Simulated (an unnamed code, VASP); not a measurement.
# One calculation of SiGe, two programs

The input INCAR:

```
SYSTEM = SiGe
  PREC = Accurate
  ENCUT = 520
  EDIFF = 1E-6
  ISMEAR = 0
  SIGMA = 0.1
  LREAL = .FALSE.
  LASPH = .TRUE.
  NELM = 80
  ALGO = Normal
  ISIF = 2
  LWAVE = .FALSE.
  LCHARG = .FALSE.
  GGA = PE
  NBANDS = 26
```

File KPOINTS:

```
regular mesh
0
G
  6 6 4
  0 0 0
```

POSCAR

```
SiGe
1.0
    3.9706394900      0.0000000000      0.0000000000
   -1.9853197400      3.4386746600      0.0000000000
    0.0000000000      0.0000000000      5.5896522400
Si Ge
2 2
Direct
    0.3333333300      0.6666666700      0.5000000000
    0.6666666700      0.3333333300      0.5000000000
    0.0000000000      0.0000000000      0.6822208500
    0.0000000000      0.0000000000      0.3177791500
```

Input for the unnamed code:

```yaml
crystal:
  lattice:
    - [3.97063949, 0.0, 0.0]
    - [-1.98531974, 3.43867466, 0.0]
    - [0.0, 0.0, 5.58965224]
  atoms:
    - { symbol: Si, position: [0.33333333, 0.66666667, 0.5] }
    - { symbol: Si, position: [0.66666667, 0.33333333, 0.5] }
    - { symbol: Ge, position: [0.0, 0.0, 0.68222085] }
    - { symbol: Ge, position: [0.0, 0.0, 0.31777915] }
basis:
  ecutwfc: 420
kpoints:
  mp_grid: { grid: [6, 6, 4] }
hamiltonian:
  xc: pbe
scf:
  occupations: { method: gaussian, width: 0.1 }
  lower_state_search: "off"
output:
  forces: true
  stress: true
  eigenvalues: true
```

Alike in both runs: task single point; functional PBE; k mesh 6 × 6 × 4; occupations gaussian, width 0.1 eV; no spin polarisation.

```csv
,VASP,unnamed code
version,VASP 6.6.1,unnamed code
potentials or method,"VASP PAW PBE potentials, release 64 (Si, Ge_d)","scalar-relativistic, plane waves, PAW"
plane-wave cutoff (eV),520,420
valence electrons in the cell,36,36
```

```csv
,VASP,unnamed code,unnamed code less VASP
gap on the k mesh at the Fermi level (eV),none,none,-
rms of the force components (eV/Å),4.890,4.837,-0.0528
```

Atom by atom the forces differ by 0.053 eV/Å (rms over components). A gap of «none» marks a metal or a gap that the smearing closes. The functional is the same, so the differences come from potentials, cutoffs and numerics.

Caveats: forces of over 1 eV/Å show positions far from the minimum, so gaps and moduli don't describe the material at rest.

Time and hardware:

- unnamed code: 2.4 s of wall time on 1 thread of an Arm Neoverse V1, started by `dft run input.yaml --threads 1 --pin off --max-ram 2560MiB --backend cpu --events-out ev --progress --plain --runs-dir out`.

Each run was timed once on a host shared with other jobs, which can slow it. A run may also have computed things that aren't shown. The unnamed code was a development build.
